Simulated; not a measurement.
input.yaml

```yaml
crystal:
  lattice:
    - [2.2124602544, 0.0, 0.0]
    - [-1.1062301272, 1.9160467852, 0.0]
    - [0.0, 0.0, 7.0373698761]
  atoms:
    - { symbol: Be, position: [0.0, 1.0, 1.0] }
    - { symbol: Be, position: [1.0, 1.0, 0.5] }
    - { symbol: Be, position: [0.3333333333, 0.6666666667, 0.25] }
    - { symbol: Be, position: [0.6666666667, 0.3333333333, 0.75] }
hamiltonian:
  xc: rpbe
  pseudopotentials:
    kind: paw
    paw:
      Be: "pseudopotentials/Be.paw"
basis:
  ecutwfc: 420
  fft_grid_basis: typed
kpoints:
  mp_grid: { grid: [18, 18, 5], shift: [0, 0, 0] }
magnetization:
  spin_polarized: false
scf:
  occupations: { method: fermi_dirac, width: 0.1 }
  lower_state_search: "off"
output:
  stress: true
```

and its output:

```
Engine: dft, x86_64-unknown-linux-gnu
Pseudopotentials: kind: paw
Pseudopotential: Be, paw, valence charge 2, recommended cutoff 420 eV (normal) 
Functional definition: RPBE
  parameter kappa = 0.804
  parameter beta = 0.06672455060314922
  exchange = rpbe_x(kappa = kappa, mu = beta*pi^2/3)
  correlation = pbe_c(beta = beta)
Crystal: 4 atoms, lattice volume = 29.833 Å³
Basis set: ecut = 420 eV, 599 PW (Γ)
Bands: 8, of which v1, the nominal top of the filled ones, is band 4 counted from 1 (3 counted from 0)
Symmetry: 24 space group operations
Space group: P63/mmc (ITA 194), of the structure as read, at distance tolerance 3.1e-5 Å
k-points: 111 of 1620
Non-local potential: Be, projectors of the file, l = 0: 2, l = 1: 2, l = 2: 1
PAW form: soft (Blöchl's): semilocal exchange-correlation on the pseudo side does not see the compensation charge
PAW frozen core: Be, regenerated for the run's functional, and the local potential with it (the file was generated under x = pbe(κ = 0.804, μ = 0.2195149727645171), c = pbe(β = 0.06672455060314922))
PAW one-centre angular grid: Be, 110 points (default); XC on 64 Gauss nodes
Initial density: superposition of atomic densities (neutral atoms: chi_scale 0, normalization atom), corrected by the library's trained network
Initial wavefunctions: pseudopotential atomic-orbital guess
Functional: x = rpbe, c = pbe(β = 0.06672455060314922)
SCF iter   1: F=—  HF=-374.510392 eV  |F-HF|=—  |Δ(HF+E_count)|=         —  Δρ=2.53e-3  dr2=1.79e-3  ethr=1.77e-3  ⟨swp⟩=5.2  Hψ=6513  notcnv=0
SCF iter   2: F=—  HF=-374.510550 eV  |F-HF|=—  |Δ(HF+E_count)|=   1.57e-4  Δρ=1.54e-3  dr2=6.50e-4  ethr=2.24e-5  ⟨swp⟩=1.0  Hψ=1776  notcnv=0
SCF iter   3: F=—  HF=-374.510414 eV  |F-HF|=—  |Δ(HF+E_count)|=   1.36e-4  Δρ=5.84e-5  dr2=9.51e-7  ethr=8.13e-6  ⟨swp⟩=1.8  Hψ=1187  notcnv=0
SCF iter   4: F=—  HF=-374.510413 eV  |F-HF|=—  |Δ(HF+E_count)|=   4.10e-7  Δρ=1.70e-5  dr2=2.31e-7  ethr=1.19e-8  ⟨swp⟩=2.2  Hψ=1337  notcnv=0
iter 5 did not close the SCF: its close was put off for the readings that it lacked (scf_convergence_deferred on its scf_iter line)
SCF iter   5: F=-374.510413 eV  HF=-374.510413 eV  |F-HF|=1.39e-10  |Δ(HF+E_count)|=   8.54e-8  Δρ=1.09e-6  dr2=2.83e-10  ethr=2.88e-9  ⟨swp⟩=2.0  Hψ=1215  notcnv=0
SCF iter   6: F=-374.510413 eV  HF=-374.510413 eV  |F-HF|=4.66e-12  |Δ(HF+E_count)|=  2.22e-10  Δρ=1.76e-7  dr2=4.35e-12  ethr=3.54e-12  ⟨swp⟩=1.0  Hψ=2664  notcnv=0
SCF 1 converged in 6 iterations: F = -374.510413 eV  dr2 = 4.35e-12
SCF converged after 6 iterations
Free energy (F): -374.510413 eV
Harris-Foulkes:  -374.510413 eV  (|F-HF|=4.66e-12)
Internal energy: -374.500243 eV  (E = F + TS)
E sigma→0 (E₀):  -374.505328 eV
Entropy (-TS):   -0.010171 eV (-2.543 meV/atom)
Fermi energy:    8.992255 eV
--- Per-component energies (eV) ---
  E_band       = 28.421556
  E_kinetic    = 87.234834
  E_local      = 13.323603  (includes V_loc(G=0)·N_el)
  E_nonlocal   = 17.487108
  E_hartree    = 0.153890
  E_xc         = -80.423604
  E_vxc        = -84.653468  (∫ρ·V_xc dr)
  E_paw        = -241.974752  (= ΣΔE_a)
  E_vpaw       = -5.278296  (= ΣTr[D̂ρ^β])
  E_aug_tail   = -0.000003  (compensation charges beyond the density's cutoff)
  E_ewald      = -170.275455
  E_core_change = -0.025863  (= ΣΔE_core)
  E_smearing   = -0.010171  (= −TS)
  E_closure    = 0.000000  (closes the sum)
  Σ components = -374.510413   (vs F -374.510413, Δ=0.00e0)
--- Stress (GPa, compression-positive) ---
       10.515572       0.000000       0.000000
        0.000000      10.515572       0.000000
        0.000000       0.000000      12.878512
  P = ⅓ Tr σ = 11.3032 GPa (113.032 kbar)
```

Launched by

```sh
dft run input.yaml --threads 2 --pin off --max-ram 5120MiB --backend cpu --events-out ev --progress --plain --runs-dir out
```

On 2 threads of Intel(R) Xeon(R) Platinum 8488C (Sapphire Rapids) (shared host) this took about 0.59 s of wall time and 1.1 s of CPU time.
